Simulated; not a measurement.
# Ge2Pt at a changed volume — ⁷³Ge nuclear quadrupole resonance

Cell: a COD entry, relaxed with PBE at fixed cell and then changed (volume scaled by 1.04, ions relaxed).

```cif
data_Ge2Pt
_symmetry_space_group_name_H-M 'Pnnm'
_symmetry_Int_Tables_number 58
_cell_length_a 5.8550
_cell_length_b 6.2785
_cell_length_c 2.9523
_cell_angle_alpha 90.000
_cell_angle_beta 90.000
_cell_angle_gamma 90.000
loop_
_atom_site_label
_atom_site_type_symbol
_atom_site_symmetry_multiplicity
_atom_site_Wyckoff_symbol
_atom_site_fract_x
_atom_site_fract_y
_atom_site_fract_z
Ge Ge 4 g 0.1671 0.6282 0.0000
Pt Pt 2 a 0.0000 0.0000 0.0000
```

One atom of each set is listed.

All values are calculated (DFT, PBE, plane waves and PAW, scalar-relativistic, 420 eV cutoff, Γ-centred 8×8×16 k-points, Fermi–Dirac smearing 0.05 eV), not measured.

⁷³Ge: I = 9/2, Q = -196.0 mb (year-2017 value). Static lattice, zero field.

(1) At which frequencies do the ⁷³Ge NQR lines lie?

## Answers

(1) For I = 9/2 and η = 0 the lines are |C_Q|/24 times 1, 2, 3 and 4; η shifts the lowest up most. At large η the states mix, and weaker lines appear at sums of the main ones; lines under 5 % of the strongest are left out.

```csv
site,atoms,V_zz (10²¹ V/m²),C_Q (MHz),η,line frequencies (MHz)
Ge,4,8.95,-42.4,0.75,"3.68, 4.72, 5.25, 6.74, 8.40"
```

With no gap above 0.1 eV, as in a metal, the gradients converge slowly in k; expect changes of a tenth or more on a denser mesh. Without spin–orbit coupling the gradients at and beside Pt can be off by some per cent, at some sites by more.

Cost: the run behind this (6 atoms in its input) needed 48 s (wall time) on one thread of AMD EPYC 9R45 (Zen 5), with a peak memory of 1.4 GiB. The command was `dft run input.yaml --threads 1 --pin off --max-ram 3072MiB --backend cpu --events-out ev --progress --plain --runs-dir out`. The host was shared, and the program was a development build.
